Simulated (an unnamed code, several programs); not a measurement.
ZnHg3S4 as one 8-atom ordering (I-42m) on the zincblende lattice, relaxed with r2SCAN in the unnamed code (plane waves, PAW): space group I-42m (No. 121), tetragonal; a = 5.792 Å, c = 11.547 Å in the conventional setting, 24.21 Å³ an atom. Around Zn lie 4 S at 2.34 Å; around S lie 1 Zn at 2.34 Å and 3 Hg at 2.56–2.57 Å; around Hg lie 4 S at 2.56 Å; around Hg lie 4 S at 2.57 Å. The cell was then scaled with its shape and fractional coordinates held, which makes it stiffer than a relaxed compression. The structure was generated, not taken from experiment, and needn't be the ground state; spin polarisation is off.

| V (Å³/atom) | E (meV/atom) |
| --- | --- |
| 22.756 | 19.31 |
| 23.482 | 4.54 |
| 24.208 | 0.00 |
| 25.661 | 15.43 |

(1) Pass a cubic E = c₀ + c₁u + c₂u² + c₃u³, with u = V − 24.027 Å³, through these points.

(2) Where is the minimum, and what bulk modulus follows?

(3) Predict the energy and the pressure at the withheld volume, 24.934 Å³.

## Answers

(1) c₀ = 0.26, c₁ = -2.967, c₂ = 8.601, c₃ = -0.6751 (meV and Å³).

(2) dE/du = 0 at u = +0.176, so V₀ = 24.20 Å³. B = V₀ d²E/dV² = 24.20 × (2c₂ + 6c₃u) = 24.20 × 16.488 = 399 meV/Å³, and 1 meV/Å³ is 0.16022 GPa: 64 GPa. A third-order Birch-Murnaghan fit to all five points gives 24.21 Å³ and 63 GPa.

(3) With u = +0.907: E ≈ 4.14 meV and P = −dE/dV ≈ -1.76 GPa. The run gives 4.09 meV and, from its stress, -1.75 GPa.

Time and hardware: 5 of the runs behind this (r2SCAN single point; inputs of 8 atoms) took 32 to 38 s of wall time each (median 33 s), on 2 threads of Arm Neoverse V1. Launch command: `dft run input.yaml --threads 2 --pin off --max-ram 3686MiB --backend cpu --events-out ev --progress --plain --runs-dir out`. The hosts were shared, so the times are rough. The unnamed code was a development build.
